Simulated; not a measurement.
## Step by step: YbS, relaxation of cell and atoms

Computed with an electronic-structure code, DFT, PBE, PAW with the program's default frozen-core files, scalar-relativistic.

Command: `dft run input.yaml --threads 1 --pin off --max-ram 2048MiB --backend cpu --events-out ev --progress --plain --runs-dir out` The run took 20 s on 1 thread of Arm Neoverse V1 (shared host), peak memory 0.36 GiB.

```yaml
crystal:
  lattice:
    - [0.0, 2.6487918074, 2.6487918074]
    - [2.6487918074, 0.0, 2.6487918074]
    - [2.6487918074, 2.6487918074, 0.0]
  atoms:
    - { symbol: Yb, position: [0.0, 0.0, 0.0] }
    - { symbol: S, position: [0.5, 0.5, 0.5] }
kpoints:
  mp_grid: { grid: [13, 13, 13] }
scf:
  occupations: { method: fermi_dirac, width: 0.08 }
hamiltonian:
  xc: pbe
  pseudopotentials: { kind: paw }
output:
  forces: true
  stress: true
relax:
  f_tol: 0.005
  max_steps: 80
  cell: {}
```

Semilocal functionals without a Hubbard term describe localised f shells poorly; where the shell is localised, the real material differs.

Spin–orbit coupling is left out, though it moves levels of the heavy atoms by tenths of an eV or more.

The cell is built from the rocksalt type as a first guess.

The cutoff is 420 eV; energies and pressures of the walk include the program's estimate of the Pulay term.

Each frame lists the cell vectors (Å), then Cartesian positions (Å); symmetry keeps all forces zero. Free energies count from the first step, -14701.1077 eV.

The walk took 5 evaluations in all; steps that aren't listed are left out.

Step 1: E = 0.0 meV, P = 13.61 GPa

```
cell 0.0000 2.6488 2.6488 2.6488 0.0000 2.6488 2.6488 2.6488 0.0000
Yb    0.0000    0.0000    0.0000
S     2.6488    2.6488    2.6488
```

Step 2: E = -230.0 meV, P = 0.86 GPa

```
cell 0.0000 2.7779 2.7779 2.7779 0.0000 2.7779 2.7779 2.7779 0.0000
Yb    0.0000    0.0000    0.0000
S     2.7779    2.7779    2.7779
```

Step 3: E = -231.4 meV, P = 0.19 GPa

```
cell 0.0000 2.7876 2.7876 2.7876 0.0000 2.7876 2.7876 2.7876 0.0000
Yb    0.0000    0.0000    0.0000
S     2.7876    2.7876    2.7876
```

**Question.** How does the relaxation end?

**Answer.** It converges, with a = 5.581 Å, b = 5.581 Å, c = 5.581 Å, α = 90.00°, β = 90.00°, γ = 90.00° (conventional cell, space group Fm-3m). The last solve (on a basis chosen afresh for the final cell, so its energy is not quite comparable) gives E = -233.1 meV, P = 0.03 GPa:
```
cell 0.0000 2.7904 2.7904 2.7904 0.0000 2.7904 2.7904 2.7904 0.0000
Yb    0.0000    0.0000    0.0000
S     2.7904    2.7904    2.7904
```
